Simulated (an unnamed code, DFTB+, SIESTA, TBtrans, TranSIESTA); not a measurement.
# Transport through C5 chain between two Ag chains (relaxed at zero bias, lead layers held), part 4 of 6

Aim: how much does the transmission of C5 chain between two Ag chains (relaxed at zero bias, lead layers held) hang on the level of theory? The current runs along the third cell vector; the first and last atoms are layers of the leads.

SIESTA 5.4.2, the unnamed code, TranSIESTA 5.4.2, TBtrans 5.4.2 and DFTB+ 25.1 with libNEGF; PBE, numerical atomic orbitals (DZP), PseudoDojo norm-conserving files converted to PSML; other levels are named step by step (the session's first sound run).

So far, transmission at the Fermi level: step 3 (the same cell by plane waves) 1.4e-4.

**6. T(E) at 0 V, case PBE, DZP**

This step: PBE, numerical atomic orbitals (DZP), PseudoDojo norm-conserving files converted to PSML; open system by non-equilibrium Green functions (TBtrans 5.4.2).

T(E) comes from the Green function of the saved Hamiltonian with both leads attached, energy by energy.

File TBT.fdf:

```
TS.Voltage 0 eV
%block TBT.k
  1 0 0 0.0
  0 1 0 0.0
  0 0 1 0.0
%endblock TBT.k
%block TBT.Contour.line
  from -2.0125 eV to 2.0125 eV
  delta 0.025 eV
  method mid-rule
%endblock TBT.Contour.line
TBT.T.Bulk true
TBT.DOS.Gf true
TBT.T.Eig 3
TBT.Elecs.Eta 0.0001 eV
TBT.DOS.A true
TBT.Current.Orb true
%include DEV.fdf
```

On the command line:

```
> OMP_NUM_THREADS=1 mpirun -n 2 tbtrans TBT.fdf > dzp.tbt0.out
```

The log of the run:

```text
[set-up: chosen lines alone; mixer, timer, moment and ruler lines and repeats of a warning are left out throughout]
                           *  WELCOME TO TBtrans  *
reinit: Reading from file TBT.fdf
reinit: System Label: DEV
tbt: Number of transport k-points = 1
tbt: Electronic temperature (reference)             =  300.0000 K
tbt: No applied bias
tbt:           >> Electrodes <<
tbt: >> Left
tbt:   Chemical shift                               =    0.000000 eV
tbt:   Electronic temperature                       =  300.000000 K
tbt:   Electrode self-energy imaginary Eta          =  0.1000E-03 eV
tbt: >> Right
tbt:   Chemical shift                               =    0.000000 eV
tbt:   Electronic temperature                       =  300.000000 K
tbt:   Electrode self-energy imaginary Eta          =  0.1000E-03 eV
ts:              >> TBtrans contour <<
 Left principal cell is perfect!
 Right principal cell is perfect!
Region (9): [A]-device
  [ 4 -- 12 ]
  [ 1 -- 3 ]
  [ 4 -- 5 ]
  [ 13 -- 15 ]
  [ 11 -- 12 ]
Region (4): [TRI] device region
tbt: Estimated file size of DEV.TBT.nc: 7.088 MB
[...]
Currents (ensure entire Fermi function window):
Left -> Right, V [V] / I [A]:  0.00000     V /  0.00000     A
Left -> Right, V [V] / P [W]:  0.00000     V /  0.00000     W
```

This step gave:

```
transmission at the Fermi level : 1.32e-4
open channels of the lead       : 0.9997
conductance                     : 1.32e-4 G₀
thermopower                     : 10.69 μV/K
```

One spin; set to 0 where a lead has no channel. Table of transmission by energy, zero at the Fermi level:

```tsv
energy (eV)	transmission
-2.000	0.185
-1.900	0.166
-1.800	0.184
-1.700	0.291
-1.625	0.850
-1.600	3.6e-4
-1.500	1.8e-4
-1.400	0
-1.300	0
-1.200	0
-1.100	3.7e-7
-1.000	1.7e-5
-0.900	4.6e-5
-0.800	9.2e-5
-0.700	1.5e-4
-0.600	2.0e-4
-0.500	2.3e-4
-0.400	2.3e-4
-0.300	2.1e-4
-0.200	1.8e-4
-0.100	1.5e-4
0.000	1.3e-4
0.100	1.1e-4
0.200	1.0e-4
0.300	9.1e-5
0.400	8.4e-5
0.500	7.8e-5
0.600	7.4e-5
0.700	7.1e-5
0.800	6.9e-5
0.900	6.7e-5
1.000	6.6e-5
1.100	6.6e-5
1.200	6.6e-5
1.300	6.7e-5
1.400	6.8e-5
1.500	6.9e-5
1.600	7.1e-5
1.700	7.2e-5
1.800	7.4e-5
1.900	7.7e-5
2.000	7.9e-5
```

Mulliken DOS an atom, one spin over height of the atomic layer and energy from the Fermi level.

log10 of the mean of each cell in states/eV. Values, 12 rows by 9 columns:
```
-1.0 -1.1 -1.9 -2.8 -3.3 -2.8 -1.9 -1.1 -1.1
-1.1 -1.1 -1.9 -2.8 -3.3 -2.8 -1.9 -1.0 -1.1
-1.1 -1.0 -1.9 -2.8 -3.3 -2.8 -1.9 -1.0 -1.2
-1.1 -1.0 -1.8 -2.8 -3.3 -2.8 -1.8 -1.0 -1.1
-1.0 -0.9 -1.8 -2.8 -3.2 -2.8 -1.8 -0.9 -1.0
-0.7 -0.9 -1.6 -2.6 -2.3 -2.6 -1.6 -0.8 -0.7
-0.4 -0.8 -1.6 -2.6 -3.0 -2.6 -1.6 -0.8 -0.4
-0.1 -0.8 -1.6 -2.6 -3.0 -2.6 -1.6 -0.8 -0.1
-0.2 -1.1 -1.8 -2.8 -3.3 -2.8 -1.8 -1.1 -0.2
-1.3 -2.4 -2.9 -3.9 -4.3 -3.9 -2.9 -2.4 -1.3
 0.2 -0.3 -1.5 -1.5 -2.1 -1.5 -1.5 -0.3  0.1
 0.3  0.0 -0.8 -1.1 -1.6 -1.1 -0.8  0.1  0.3
```
Columns: height of the atomic layer (Å) from 9.23 to 23.7 (not evenly spaced); rows upwards: energy from the Fermi level (eV) from -2 to 2.

One spin. Open channels of the lead against energy, zero at the Fermi level:

energy (eV), open channels of the lead and a bar:
```
   -2.000       3.00 ##############################
   -1.900       3.00 ##############################
   -1.800       3.00 ##############################
   -1.700       3.00 ##############################
   -1.600       1.00 ##########
   -1.500       1.00 ##########
   -1.400       0.00 
   -1.300       0.00 
   -1.200       0.00 
   -1.100       0.99 ##########
   -1.000       1.00 ##########
   -0.900       1.00 ##########
   -0.800       1.00 ##########
   -0.700       1.00 ##########
   -0.600       1.00 ##########
   -0.500       1.00 ##########
   -0.400       1.00 ##########
   -0.300       1.00 ##########
   -0.200       1.00 ##########
   -0.100       1.00 ##########
    0.000       1.00 ##########
    0.100       1.00 ##########
    0.200       1.00 ##########
    0.300       1.00 ##########
    0.400       1.00 ##########
    0.500       1.00 ##########
    0.600       1.00 ##########
    0.700       1.00 ##########
    0.800       1.00 ##########
    0.900       1.00 ##########
    1.000       1.00 ##########
    1.100       1.00 ##########
    1.200       1.00 ##########
    1.300       1.00 ##########
    1.400       1.00 ##########
    1.500       1.00 ##########
    1.600       1.00 ##########
    1.700       1.00 ##########
    1.800       1.00 ##########
    1.900       1.00 ##########
    2.000       1.00 ##########
```

The eigenchannel transmission by energy, zero at the Fermi level:

```tsv
energy (eV)	channel 1	channel 2	channel 3
-2.000	0.0839	0.0839	0.0168
-1.900	0.0795	0.0795	0.00713
-1.800	0.0908	0.0908	0.00251
-1.700	0.145	0.145	9.0e-4
-1.600	3.6e-4	3.4e-7	3.4e-7
-1.500	1.8e-4	1.2e-9	1.2e-9
-1.400	1.2e-10	1.2e-10	2.5e-12
-1.300	2.5e-11	2.5e-11	1.6e-13
-1.200	8.0e-12	8.0e-12	2.6e-13
-1.100	3.7e-7	3.3e-12	3.3e-12
-1.000	1.7e-5	1.6e-12	1.6e-12
-0.900	4.6e-5	9.1e-13	9.1e-13
-0.800	9.2e-5	5.8e-13	5.8e-13
-0.700	1.5e-4	4.2e-13	4.2e-13
-0.600	2.0e-4	3.3e-13	3.3e-13
-0.500	2.3e-4	3.0e-13	3.0e-13
-0.400	2.3e-4	3.0e-13	3.0e-13
-0.300	2.1e-4	3.6e-13	3.6e-13
-0.200	1.8e-4	5.4e-13	5.4e-13
-0.100	1.5e-4	1.3e-12	1.3e-12
0.000	1.3e-4	1.7e-11	1.7e-11
0.100	1.1e-4	3.2e-12	3.2e-12
0.200	1.0e-4	4.5e-13	4.5e-13
0.300	9.1e-5	1.5e-13	1.5e-13
0.400	8.4e-5	7.5e-14	7.5e-14
0.500	7.8e-5	4.3e-14	4.3e-14
0.600	7.4e-5	2.8e-14	2.8e-14
0.700	7.1e-5	2.0e-14	2.0e-14
0.800	6.9e-5	1.6e-14	1.6e-14
0.900	6.7e-5	1.3e-14	1.3e-14
1.000	6.6e-5	1.2e-14	1.2e-14
1.100	6.6e-5	1.1e-14	1.1e-14
1.200	6.6e-5	1.0e-14	1.0e-14
1.300	6.7e-5	1.0e-14	1.0e-14
1.400	6.8e-5	1.1e-14	1.1e-14
1.500	6.9e-5	1.2e-14	1.2e-14
1.600	7.1e-5	1.4e-14	1.4e-14
1.700	7.2e-5	1.6e-14	1.6e-14
1.800	7.4e-5	2.0e-14	2.0e-14
1.900	7.7e-5	2.7e-14	2.7e-14
2.000	7.9e-5	3.6e-14	3.6e-14
```

The conductance is 1.3e-4 G0. At the Fermi level one eigenchannel carries it, with T = 1.3e-4. The thermopower is positive, since T(E) falls through the Fermi level. By hand: With G0 = 2e²/h = 77.48 µS, G = 1.3e-4 × 77.48 µS = 0.0102 µS, a resistance of 97.7 MΩ. Mott's formula S = −(π²k²T/3e) d ln T/dE has the factor 7.33 µV/K × eV at 300 K; T(−0.05 eV) = 1.42e-4 and T(+0.05 eV) = 1.22e-4 give a slope of -1.46 per eV and S ≈ 10.7 µV/K, against 10.7 from the full integral.

**7. The junction at zero bias, case basis SZP**

This step: PBE, numerical atomic orbitals (SZP), PseudoDojo norm-conserving files converted to PSML; open system by non-equilibrium Green functions (TranSIESTA 5.4.2).

Changed here: basis SZP. A smaller basis is cheaper as a rule and a larger one more complete; the conductance shows what that is worth. The electrode was run again at this level first.

File DEV.fdf:

```
SystemLabel DEV
NumberOfAtoms 15
NumberOfSpecies 2
%block ChemicalSpeciesLabel
  1 47 Ag
  2 6 C
%endblock ChemicalSpeciesLabel
LatticeConstant 1.0 Ang
%block LatticeVectors
  9.000000 0.000000 0.000000
  0.000000 9.000000 0.000000
  0.000000 0.000000 32.908400
%endblock LatticeVectors
AtomicCoordinatesFormat Ang
%block AtomicCoordinatesAndAtomicSpecies
  4.500000 4.500000 1.330000 1
  4.500000 4.500000 3.990000 1
  4.500000 4.500000 6.650000 1
  4.500000 4.500000 9.226669 1
  4.500000 4.500000 11.822571 1
  4.500000 4.500000 13.823059 2
  4.500000 4.500000 15.121265 2
  4.500000 4.500000 16.442230 2
  4.500000 4.500000 17.763118 2
  4.500000 4.500000 19.061450 2
  4.500000 4.500000 21.064308 1
  4.500000 4.500000 23.668923 1
  4.500000 4.500000 26.258400 1
  4.500000 4.500000 28.918400 1
  4.500000 4.500000 31.578400 1
%endblock AtomicCoordinatesAndAtomicSpecies
XC.Functional GGA
XC.Authors PBE
PAO.BasisSize SZP
PAO.EnergyShift 0.01 Ry
PAO.SplitNorm 0.15
Mesh.Cutoff 300 Ry
ElectronicTemperature 300 K
Spin non-polarized
MaxSCFIterations 200
SCF.MustConverge true
SCF.DM.Tolerance 0.002
SCF.H.Tolerance 0.03 eV
TS.SCF.DM.Tolerance 0.0001
TS.SCF.H.Tolerance 2.205e-04 Ry
SCF.Mixer.Method Pulay
SCF.Mixer.Weight 0.1
SCF.Mixer.History 10
WriteMullikenPop 1
%block kgrid.MonkhorstPack
  1 0 0 0.0
  0 1 0 0.0
  0 0 5 0.0
%endblock kgrid.MonkhorstPack
%block TS.Elecs
  Left
  Right
%endblock TS.Elecs
%block TS.Elec.Left
  HS ELEC.TSHS
  chemical-potential Left
  semi-inf-direction -A3
  electrode-position 1
  bulk true
  Eta 0.0001 eV
  Out-of-core true
  tbt.Out-of-core false
%endblock TS.Elec.Left
%block TS.Elec.Right
  HS ELEC.TSHS
  chemical-potential Right
  semi-inf-direction +A3
  electrode-position end -1
  bulk true
  Eta 0.0001 eV
  Out-of-core true
  tbt.Out-of-core false
%endblock TS.Elec.Right
%block TS.ChemPots
  Left
  Right
%endblock TS.ChemPots
%block TS.ChemPot.Left
  mu V/2
  contour.eq
    begin
      C-Left
      T-Left
    end
%endblock TS.ChemPot.Left
%block TS.Contour.C-Left
  part circle
  from -110.0 eV + V/2 to -10 kT + V/2
  points 40
  method g-legendre
%endblock TS.Contour.C-Left
%block TS.Contour.T-Left
  part tail
  from prev to inf
  points 10
  method g-fermi
%endblock TS.Contour.T-Left
%block TS.ChemPot.Right
  mu -V/2
  contour.eq
    begin
      C-Right
      T-Right
    end
%endblock TS.ChemPot.Right
%block TS.Contour.C-Right
  part circle
  from -110.0 eV - V/2 to -10 kT - V/2
  points 40
  method g-legendre
%endblock TS.Contour.C-Right
%block TS.Contour.T-Right
  part tail
  from prev to inf
  points 10
  method g-fermi
%endblock TS.Contour.T-Right
TS.Elecs.Neglect.Principal true
TS.Contours.Eq.Pole 2.5 eV
%block TS.Contours.nEq
  neq
%endblock TS.Contours.nEq
%block TS.Contour.nEq.neq
  part line
  from -|V|/2 - 5 kT to |V|/2 + 5 kT
  delta 0.02 eV
  method mid-rule
%endblock TS.Contour.nEq.neq
SaveElectrostaticPotential true
DM.UseSaveDM true
SolutionMethod transiesta
TS.Voltage 0 eV
TS.SCF.dQ.Converge false
TS.Contours.nEq.Eta 0.005 eV
```

On the command line:

```
> OMP_NUM_THREADS=1 mpirun -n 2 siesta DEV.fdf > szp.scf0.out
```

The log of the run:

```text
[...]
initatomlists: Number of atoms, orbitals, and projectors:     15   175   220
siesta: k-grid: Number of k-points = 3
ts: Voltage                                         =    0.0000 Volts
Attempting to read DM, EDM from TSDE file... Failed...
Attempting to read DM from file... Failed...
InitMesh: MESH = 96 x 96 x 360 = 3317760
[...]
iscf     Eharris(eV)        E_KS(eV)     FreeEng(eV)     dDmax    Ef(eV) dHmax(eV)
[...]
ts-scf:   14   -51400.279617   -51400.311997   -51400.311997  0.001323 -3.609084  0.021477
[...]
ts-q:    95.696    56.557     0.403    56.559     0.406  0.383E-01
ts-scf:   17   -51400.321590   -51400.321191   -51400.321191  0.000011 -3.609084  0.000249
[...]
SCF Convergence by DM+H criterion
max |DM_out - DM_in|         :     0.0000113482
max |H_out - H_in|      (eV) :     0.0002494392
     Q(TS) - Q(dev)          :     0.0383121086
SCF cycle converged after 17 iterations
Total charge                  [Q]  :    210.03831
Excess charge                [dQ]  :  3.83121E-02
siesta:         Total =  -42950.216610
siesta:         Fermi =      -3.609084
dhscf: Vacuum level (max, mean) =    1.912775    0.638104 eV
Job completed
```

This step gave:

```
orbitals                         : 175
excess charge of the open region : 0.0383 e
```

The open region is not held to a fixed charge; it ends 0.038 electron over neutrality, which can shift levels. The largest force on an atom between the electrode layers and over 3 Å from them is 2.5 eV/Å.

**8. Transmission at zero bias, case basis SZP**

This step: PBE, numerical atomic orbitals (SZP), PseudoDojo norm-conserving files converted to PSML; open system by non-equilibrium Green functions (TBtrans 5.4.2).

TBT.fdf is that of step 6.

On the command line:

```
> OMP_NUM_THREADS=1 mpirun -n 2 tbtrans TBT.fdf > szp.tbt0.out
```

The log of the run:

```text
[set-up: chosen lines alone; mixer, timer, moment and ruler lines and repeats of a warning are left out throughout]
                           *  WELCOME TO TBtrans  *
reinit: Reading from file TBT.fdf
reinit: System Label: DEV
tbt: Number of transport k-points = 1
tbt: Electronic temperature (reference)             =  300.0000 K
tbt: No applied bias
tbt:           >> Electrodes <<
tbt: >> Left
tbt:   Chemical shift                               =    0.000000 eV
tbt:   Electronic temperature                       =  300.000000 K
[...]
tbt:   Electronic temperature                       =  300.000000 K
tbt:   Electrode self-energy imaginary Eta          =  0.1000E-03 eV
ts:              >> TBtrans contour <<
 Left principal cell is perfect!
 Right principal cell is perfect!
Region (9): [A]-device
  [ 4 -- 12 ]
  [ 1 -- 3 ]
  [ 4 -- 5 ]
  [ 13 -- 15 ]
  [ 11 -- 12 ]
Region (4): [TRI] device region
tbt: Estimated file size of DEV.TBT.nc: 3.606 MB
[...]
Currents (ensure entire Fermi function window):
Left -> Right, V [V] / I [A]:  0.00000     V /  0.00000     A
Left -> Right, V [V] / P [W]:  0.00000     V /  0.00000     W
```

One spin; set to 0 where a lead has no channel. Transmission against energy, zero at the Fermi level:

```tsv
energy (eV)	transmission
-2.000	0.128
-1.900	0.106
-1.800	0.0903
-1.700	0.0766
-1.600	0.0720
-1.500	0.0758
-1.400	0.0881
-1.300	0.113
-1.225	0.135
-1.200	0.122
-1.100	1.3e-6
-1.000	0
-0.900	2.2e-6
-0.800	8.9e-6
-0.700	2.0e-5
-0.600	4.2e-5
-0.500	7.8e-5
-0.400	1.2e-4
-0.300	1.6e-4
-0.200	1.7e-4
-0.100	1.5e-4
0.000	1.3e-4
0.100	1.1e-4
0.200	9.1e-5
0.300	7.8e-5
0.400	6.9e-5
0.500	6.2e-5
0.600	5.8e-5
0.700	5.4e-5
0.800	5.2e-5
0.900	5.0e-5
1.000	5.0e-5
1.100	4.9e-5
1.200	5.0e-5
1.300	5.0e-5
1.400	5.1e-5
1.500	5.2e-5
1.600	5.4e-5
1.700	5.6e-5
1.800	5.8e-5
1.900	6.0e-5
2.000	6.3e-5
```

The conductance is 1.3e-4 G0, 1.7 % under that of the case PBE, DZP. At the Fermi level one eigenchannel carries it, with T = 1.3e-4. The thermopower is positive, since T(E) falls through the Fermi level.

**9. The source contact**

This step: DFTB with the mio-1-1 Slater-Koster set and added files for Ag, Si, Ga or As, self-consistent charges, non-equilibrium Green functions with a Poisson solver (DFTB+ 25.1 with libNEGF).

Changed here: DFTB, mio with added files. A cheaper Hamiltonian on the same geometry shows what the approximation costs. DFTB+ wants the junction with two more principal layers on either side as contacts, as in geo.gen. Each contact's Hamiltonian, charges and Fermi level come from a bulk run of its two layers; for a wire the k-points stand on the first axis by the program's rule. The drain runs alike.

File dftb_in.hsd:

```
Geometry = GenFormat {
  <<< "geo.gen"
}
Transport {
  Device {
    AtomRange = 1 15
    FirstLayerAtoms = 1 4 10 13
  }
  Contact {
    Id = "source"
    AtomRange = 16 21
  }
  Contact {
    Id = "drain"
    AtomRange = 22 27
  }
  Task = ContactHamiltonian {
    ContactId = "source"
  }
}
Hamiltonian = DFTB {
  SCC = Yes
  SccTolerance = 1e-05
  MaxSccIterations = 250
  Mixer = Broyden {
    MixingParameter = 0.05
  }
  SlaterKosterFiles = Type2FileNames {
    Prefix = "skf/"
    Separator = "-"
    Suffix = ".skf"
  }
  MaxAngularMomentum {
    Ag = "d"
    C = "p"
  }
  TruncateSKRange = {
    SKMaxDistance [Angstrom] = 5.8
    HardCutoff = Yes
  }
  Filling = Fermi {
    Temperature [K] = 300
  }
  KPointsAndWeights = SupercellFolding {
    24 0 0
    0 1 0
    0 0 1
    0.5 0.0 0.0
  }
}
ParserOptions {
  ParserVersion = 14
}
```

File geo.gen:

```
27 C
  Ag C
   1 1     4.500000     4.500000     1.330000
   2 1     4.500000     4.500000     3.990000
   3 1     4.500000     4.500000     6.650000
   4 1     4.500000     4.500000     9.226669
   5 1     4.500000     4.500000    11.822571
   6 2     4.500000     4.500000    13.823059
   7 2     4.500000     4.500000    15.121265
   8 2     4.500000     4.500000    16.442230
   9 2     4.500000     4.500000    17.763118
  10 2     4.500000     4.500000    19.061450
  11 1     4.500000     4.500000    21.064308
  12 1     4.500000     4.500000    23.668923
  13 1     4.500000     4.500000    26.258400
  14 1     4.500000     4.500000    28.918400
  15 1     4.500000     4.500000    31.578400
  16 1     4.500000     4.500000    -6.650000
  17 1     4.500000     4.500000    -3.990000
  18 1     4.500000     4.500000    -1.330000
  19 1     4.500000     4.500000   -14.630000
  20 1     4.500000     4.500000   -11.970000
  21 1     4.500000     4.500000    -9.310000
  22 1     4.500000     4.500000    34.238400
  23 1     4.500000     4.500000    36.898400
  24 1     4.500000     4.500000    39.558400
  25 1     4.500000     4.500000    42.218400
  26 1     4.500000     4.500000    44.878400
  27 1     4.500000     4.500000    47.538400
```

On the command line:

```
> OMP_NUM_THREADS=2 dftb+ > mio11.source.out
```

The log of the run:

```text
|  DFTB+ development version (commit: a23bfb2)
[...]
WARNING!
-> Artificially truncating the SK table, this is normally a bad idea!
[...]
WARNING!
-> Dipole printed for extended system : value printed is not well defined
[...]
Mode:                        Static calculation
Self consistent charges:     Yes
SCC-tolerance:                 0.100000E-04
Max. scc iterations:                    250
[...]
Electronic solver:           Relatively robust
Mixer:                       Broyden mixer
[...]
Included shells:            Ag:  s, p, d
                             C:  s, p
[...]
***  Geometry step: 0
 iSCC Total electronic   Diff electronic      SCC error
[...]
1   -0.18724665E+02    0.00000000E+00    0.60396133E-13
Total Energy:                      -18.7246648213 H         -509.5241 eV
Extrapolated to 0K:                -18.7247844512 H         -509.5273 eV
Total Mermin free energy:          -18.7249040812 H         -509.5306 eV
[...]
shiftcont_source.bin written to file
```

Numbers from this step:

```
Fermi energy : -4.531 eV
```

(Continued in part 5 of 6.)

[Logs are printed without paths, hosts, clocks, repeated set-up lines and the standing remarks that a program may print on its own settings, such as how far it seeks lower states.]

[Hosts, paths, dates, database ids (printed as entryN), source tags and the programs' standing remarks are cut or masked in the printed files.]

[The hand estimate by Mott's formula is printed only where it lies within 25 % of the full integral.]
